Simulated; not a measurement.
Structures of YSb3: which is lowest?

Plane-wave DFT with scalar-relativistic PAW potentials, cutoff 420 eV, Γ-centred meshes chosen by cell and gap, Gaussian smearing with energies taken to zero width. Every cell was relaxed (cell and atoms) in a run of its own, within the symmetry of its start. Functional: PBE.

Relaxed structures (starts from databases or built by putting these elements on another compound's sites):
A. P6_3/mmc, 8 atoms in the computed cell, a = 6.583 Å, c = 5.830 Å; sites (symmetry × multiplicity) Y -6m2 × 2, Sb mm2 × 6; start: built
B. Fm-3m, 4 atoms in the computed cell, a = 7.643 Å; sites (symmetry × multiplicity) Y m-3m × 4, Sb -43m × 8 + m-3m × 4; start: built

Task: Rank them by energy. Could pressure change the order?

Result:
```csv
structure,group,E − E(lowest) (meV/atom),V (Å³/atom),gap on mesh (eV)
A,P6_3/mmc,0.0,27.35,0.00
B,Fm-3m,207,27.90,0.00
```

A is lowest, 207 meV/atom under B. The lowest is also the densest of these, so pressure wouldn't bring one of the others in at first order. Other structures may lie lower than all of these, and vibrations aren't counted.

Spin-orbit coupling is left out, which matters for the bands of heavy elements.

Timing: of two timed runs behind this (PBE cell relaxation; inputs of 4 to 8 atoms), the shorter took 34 s of wall time and the longer 3.9 min, on one thread of Arm Neoverse V1. Launch command: `dft run input.yaml --threads 1 --pin off --max-ram 2560MiB --backend cpu --events-out ev --progress --plain --runs-dir out`. The hosts were shared, and the program was a development build.
